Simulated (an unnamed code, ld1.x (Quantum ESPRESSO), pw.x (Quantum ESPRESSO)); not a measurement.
**Equation-of-state test of one PAW potential (Ca)**

ld1.x (Quantum ESPRESSO) 7.5 input, shortened:

```
&input
   title='Ca', zed=20., rel=1, dft='PBE', iswitch=3,
   config='[Ar] 3d0 4s2 4p0'
 /
 &inputp
   pseudotype=3, lpaw=.true., tm=.true., lloc=-2, rcloc=1.45,
   nlcc=.false.,
   which_augfun='BESSEL', rmatch_augfun=1.75
 /
6
3S  1  0   2.00   0.00  2.00  2.35  0.0
4S  2  0   2.00   0.00  2.00  2.35  0.0
3P  2  1   6.00   0.00  1.75  1.85  0.0
4P  3  1   0.00   0.00  1.75  1.85  0.0
3D  3  2   0.00   0.00  2.45  3.25  0.0
3D  3  2   0.00   1.10  2.45  3.25  0.0
 &test
   configts(1)='3s2 3p6 3d0 4s2 4p0'
 /
```

Atomic tests: cutoffs needed: 25 Ry and 40 Ry (the cutoffs (Ry, on a coarse ladder) from which the occupation-weighted sum of valence levels, in a spherical-Bessel basis at the reference potential, stays within 10 and 1 mRy of its value at 400 Ry); ghost test: no extra level below or beside the all-electron valence levels (s, p, d, f tested) (spherical-Bessel basis up to 400 Ry, 20 bohr box); configuration tests: test run stopped at test 6 of 7 (negative rho).

Crystal test: sc Ca in pw.x 7.5, no spin, 9³ k-points, Fermi–Dirac smearing 0.01 Ry, cutoffs 50/400 Ry. The lattice is a test structure that the element need not adopt, and mesh and smearing are coarse.

pw.x input:

```
&control
  calculation='scf', prefix='x', pseudo_dir='./', outdir='./tmp', tstress=.true., disk_io='low'
/
&system
  ibrav=0, nat=1, ntyp=1, ecutwfc=50, ecutrho=400, nbnd=12,
  occupations='smearing', smearing='fd', degauss=0.01
/
&electrons
  conv_thr=1e-09, mixing_beta=0.4, electron_maxstep=70
/
ATOMIC_SPECIES
Ca 1.0 Ca.UPF
CELL_PARAMETERS angstrom
  3.53814068 0.00000000 0.00000000
  0.00000000 3.53814068 0.00000000
  0.00000000 0.00000000 3.53814068
ATOMIC_POSITIONS crystal
Ca 0.0000 0.0000 0.0000
K_POINTS automatic
9 9 9 0 0 0
```

```bash
pw.x < Ca.scf.in > Ca.scf.out
```

**Question.** How does the run end?

**Answer.** It converges; the pressure is -0.05 GPa against -0.01 GPa from all-electron LAPW. Atomic configuration tests: test run stopped at test 6 of 7 (negative rho). The log shows:

```
     total energy              =    -133.49384260 Ry
     estimated scf accuracy    <       0.00668544 Ry
     iteration #  2     ecut=    50.00 Ry     beta= 0.40
     total energy              =    -133.49409655 Ry
     estimated scf accuracy    <       0.00238761 Ry
     iteration #  3     ecut=    50.00 Ry     beta= 0.40
     total energy              =    -133.49428723 Ry
     estimated scf accuracy    <       0.00000508 Ry
     iteration #  4     ecut=    50.00 Ry     beta= 0.40
     c_bands:  1 eigenvalues not converged
     c_bands:  1 eigenvalues not converged
     c_bands:  1 eigenvalues not converged
     c_bands:  1 eigenvalues not converged
     [... 1 repeated lines left out ...]
     total energy              =    -133.49439889 Ry
     estimated scf accuracy    <       0.00000204 Ry
     [... 10 iterations left out ...]
     iteration # 15     ecut=    50.00 Ry     beta= 0.40
     total energy              =    -133.49439924 Ry
     estimated scf accuracy    <          2.8E-09 Ry
     iteration # 16     ecut=    50.00 Ry     beta= 0.40
     total energy              =    -133.49439924 Ry
     estimated scf accuracy    <          1.9E-09 Ry
     iteration # 17     ecut=    50.00 Ry     beta= 0.40
     total energy              =    -133.49439923 Ry
     estimated scf accuracy    <          1.1E-09 Ry
     iteration # 18     ecut=    50.00 Ry     beta= 0.40
     the Fermi energy is     4.5400 ev
!    total energy              =    -133.49439923 Ry
     estimated scf accuracy    <          5.1E-11 Ry
     smearing contrib. (-TS)   =      -0.00522925 Ry
     The total energy is F=E-TS. E is the sum of the following terms:
     one-electron contribution =     -39.90477867 Ry
     hartree contribution      =      21.63953101 Ry
     xc contribution           =     -10.19481365 Ry
     ewald contribution        =     -42.43565484 Ry
     one-center paw contrib.   =     -62.59345384 Ry
     convergence has been achieved in  18 iterations
          total   stress  (Ry/bohr**3)                   (kbar)     P=       -0.50
```

Run time: one of the runs behind this took 1.6 s of wall time on one thread of Arm Neoverse V1. The machine was shared, so the time is rough.
